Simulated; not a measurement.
Crystal: Be, fcc type, 1 atom in the cell.

Method: r²SCAN, all-electron LAPW, point nucleus (development build).

k-mesh 18×18×18 Γ-centred; Fermi–Dirac smearing of 0.1 eV; no spin polarisation.

| V (Å³/atom) | a (Å) | E − E(min) (meV/atom) | P (GPa) |
| --- | --- | --- | --- |
| 7.244 | 3.0715 | 22.96 | 11.98 |
| 7.480 | 3.1045 | 8.92 | 7.18 |
| 7.717 | 3.1369 | 1.53 | 2.95 |
| 7.953 | 3.1685 | 0.00 | -0.78 |
| 8.189 | 3.1996 | 3.64 | -4.07 |

Question: Fit a third-order Birch–Murnaghan equation of state to the energies.

Answer: V₀ = 7.900 Å³/atom (a₀ = 3.162 Å), B₀ = 120 GPa, B₀′ = 3.20.

This cubic structure is a model: it isn't the usual form of the substance at ambient conditions, and such phases are metastable or hypothetical. The k-mesh is modest, so these values aren't fully converged in k.
